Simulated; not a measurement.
# EuF2 (fluorite): zero-pressure volume and bulk modulus with RPBE + D4

The task here is to estimate one member of a computed series from the others.

Computed with an electronic-structure code (DFT RPBE + D4 with U = 6 eV on Eu 4f, scalar-relativistic, plane waves, PAW, unless a step's input says otherwise).

2 further runs of the same task are left out: 2 set aside as unsound or not needed.

### The system as given

Symmetry: Fm-3m, No. 225, cubic system. Conventional cell: a = 5.796 Å, b = 5.796 Å, c = 5.796 Å, α = 90.00°, β = 90.00°, γ = 90.00°. Eu (site symmetry m-3m) has 8 F at 2.51 Å as nearest neighbours. Around F (site symmetry -43m) lie 4 Eu at 2.51 Å.

Structure file:

```
Eu F
1.0
     0.00000    2.89800    2.89800
     2.89800    0.00000    2.89800
     2.89800    2.89800    0.00000
Eu F
1 2
Direct
  0.00000 0.00000 0.00000
  0.25000 0.25000 0.25000
  0.75000 0.75000 0.75000
```

At PBE+U (U_eff = 6 eV on Eu 4f), an earlier run found 4.24 GPa for this cell of 16.226 Å³/atom (8×8×8 mesh), gap on the mesh 2.52 eV, moments in the atoms' spheres Eu 6.77 μB. The cell is compressed at this level.

The first run:

input.yaml reads:

```yaml
crystal:
  lattice:
    - [0.0, 2.897999016, 2.897999016]
    - [2.897999016, 0.0, 2.897999016]
    - [2.897999016, 2.897999016, 0.0]
  atoms:
    - { symbol: Eu, position: [0.0, 0.0, 0.0], spin: 7.44 }
    - { symbol: F, position: [0.25, 0.25, 0.25] }
    - { symbol: F, position: [0.75, 0.75, 0.75] }
basis:
  ecutwfc: 420
  ecutrho_ratio: 4
kpoints:
  mp_grid: { grid: [8, 8, 8] }
hamiltonian:
  xc: rpbe
  dispersion: d4
  hubbard: { sites: [{ species: Eu, l: f, u_eff: 6.0 }] }
scf:
  occupations: { method: gaussian, width: 0.05 }
  lower_state_search: "off"
output:
  forces: true
  stress: true
  eigenvalues: true
  populations: true
  hubbard: { sites: [{ species: Eu, l: f }] }
magnetization:
  spin_polarized: true
checkpoint:
  read: start.run
  write: ck
  compress: false
  write_wavefunctions: false
  write_every: 100000
```

start.run holds the state of a PBE+U run on this cell.

The run is started by

```bash
$ dft run input.yaml --threads 4 --pin off --max-ram 6144MiB --backend cpu --events-out ev --progress --plain --runs-dir out
```

Steps of the session up to this table: At the given cell; Stepping to 16.832 Å³/atom; Stepping to 17.561 Å³/atom; Volume × 0.98 of the new zero; Volume × 1.02 of the new zero; Volume × 0.96 of the new zero; Volume × 1.04 of the new zero.

One of the session's tables, all rows but one given; the rest of the session is left out.

It belongs to the step «Energy and pressure against volume». 

| volume (Å³/atom) | energy (meV/atom) | pressure (GPa) |
| --- | --- | --- |
| 16.858 | 5.58 | 2.65 |
| 17.209 | 1.39 | 1.25 |
| 17.561 | 0.00 | 0.00 |
| 17.912 | ? | ? |
| 18.263 | 4.82 | -2.10 |

Q: Estimate the row for volume (Å³/atom) = 17.912 from the others.

Worked estimate for «energy (meV/atom)». A straight line through the neighbours (17.561, 0.00) and (18.263, 4.82) gives 0.00 + (4.82 − 0.00) × (17.912 − 17.561) / (18.263 − 17.561) = 2.41; a parabola fitted to 3 rows on both sides gives 1.15.

**Answer.** energy (meV/atom): 1.24; pressure (GPa): -1.11. In «energy (meV/atom)» the line misses by +1.17 and the parabola by -0.09.

To keep in mind: Warnings in the runs' records: stability check not made.

Timing: 8 of the runs behind this (inputs of 3 atoms) needed 1.2 to 2.4 s of wall time each (median 2.3 s), on 4 threads of Arm Neoverse V2. The hosts were shared with other jobs. The program was a development build.
